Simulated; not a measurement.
The elements of this relaxed trial crystal are hidden behind letters.

```
lattice vectors (Å)
   0.0000    2.2740    2.2740
   2.2740    0.0000    2.2740
   2.2740    2.2740    0.0000
fractional positions
X 0.7500 0.7500 0.7500
Z 0.0000 0.0000 0.0000
```

The calculation used DFT PBE, scalar-relativistic, plane waves, PAW. Cutoff 420 eV, Γ-centred 10×10×10 mesh (2-atom cell), Gaussian smearing of 0.02 eV, no spin polarisation.

```
Space group                                 : F-43m (No. 216)
Conventional cell                           : a = 4.548 Å
Volume per atom                             : 11.76 Å³
Density                                     : 5.91 g/cm³
Energy over the elements                    : −0.437 eV/atom
Gap on the 10×10×10 mesh of the 2-atom cell : 1.54 eV
```

Energies are uncorrected and count from the elements' standard states at the same level.

Q: X is a p-block element of period 4 and Z is a p-block element of period 2. Which elements are they?

A: X = Ga, Z = N, so the formula is GaN, here in the zinc blende type. Density times volume gives a mean mass of 5.91 × 11.76/1.6605 = 41.9 u per atom, and this set has 41.9 u. Ga has 4 N at 1.97 Å; N is surrounded by 4 Ga at 1.97 Å. Other sets within the hints have nearly the same mass, so mass alone doesn't settle it; this one was computed.

Kohn–Sham gaps at this level usually fall short of measured ones. A structure relaxed within its symmetry needn't be a true minimum.

Wall-clock times, where recorded: PBE single point (4 atoms), 6.6 s; PBE cell relaxation (2 runs, 2 to 4 atoms), 3.4 s to 3.8 min each. They ran on one thread of Arm Neoverse V2. Launch command: `dft run input.yaml --threads 1 --pin off --max-ram 2560MiB --backend cpu --events-out ev --progress --plain --runs-dir out`. This isn't a like-for-like benchmark. The hosts were shared with other jobs. The program was a development build.
